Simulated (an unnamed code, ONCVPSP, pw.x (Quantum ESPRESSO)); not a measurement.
# Equation-of-state test of one ONCV potential (caesium (Cs))

ONCVPSP 4.0.1.1 (patched build) input, shortened (lines: element, Z, core and valence counts, functional; n l f; lmax; l rc ep ncon nbas qcut; lloc lpopt rc5 dvloc0; l nproj debl; icmod fcfact rcfact), PBE, scalar-relativistic:

```
  Cs 55.00   10    2        4      upf
    1    0    2.00
    2    0    2.00
    2    1    6.00
    3    0    2.00
    3    1    6.00
    3    2   10.00
    4    0    2.00
    4    1    6.00
    4    2   10.00
    5    0    2.00
    5    1    6.00
    6    0    1.00
    2
    0    4.00    0.00    5   10    1.70
    1    2.45    0.00    4    7    8.90
    2    4.25    0.39    4    7    3.10
    4    2    1.95    0.00
    0    2    2.70
    1    1    1.70
    2    2    0.30
    1    0.70    0.00
```

In the d channel the program set the typed energies aside and used 0.050, 0.350 Ha.

Atomic tests: cutoffs needed: 13 Ha and 16 Ha (the cutoffs (Ha) at which the residual kinetic energy of the hardest occupied pseudo-wave falls to 1 and 0.1 mHa per electron); ghost test: no bound ghost flagged; GHOST(+) flagged for s at 88.7 eV; configuration tests: 1 of 4 tests not solved or not reliable.

Crystal test: fcc Cs in pw.x 7.5, no spin, 8³ k-points, Fermi–Dirac smearing 0.01 Ry, cutoffs 50/200 Ry. The reference is all-electron LAPW (unnamed code) with the same functional, mesh and smearing; V0 and B0 come from Birch–Murnaghan fits to the pressures at five volumes. Errors are pseudo minus all-electron; Δ is the rms difference of the E(V) curves that follow from these fits, minima aligned, over ±6 % about the mean V0. Mesh and smearing are coarse, so the numbers serve the comparison and aren't converged zero-temperature values; the lattice is a test structure that the element need not adopt.

```csv
V (Å³/atom),P all-electron (GPa),P pseudo (GPa)
111.667,0.11,0.10
114.605,0.05,0.04
117.544,-0.00,-0.01
120.483,-0.04,-0.05
123.421,-0.08,-0.09
```

All-electron: a0 = 7.776 Å (V0 = 117.54 Å³/atom), B0 = 1.9 GPa.

Pseudopotential: mean pressure error (GPa): -0.01; a0 (Å): 7.763; a0 error (%): -0.16; B0 error (%): +0.3; Δ (meV/atom): 0.2. Atomic configuration tests: 1 of 4 tests not solved or not reliable.

Q: At the middle volume, how do free energy and pressure move when the wave cutoff is lowered (ecutrho kept at four times it)?

A:

```csv
cutoff (Ry),shift of F (meV/atom),shift of P (GPa)
22,+442.9,-2.54
30,+33.9,-0.33
40,+0.5,-0.01
```

The run at the middle volume (29 k-points, 7 iterations) took about 37 s on one core of a shared host (Neoverse-N1, 64 threads, 124 GiB, load 60).
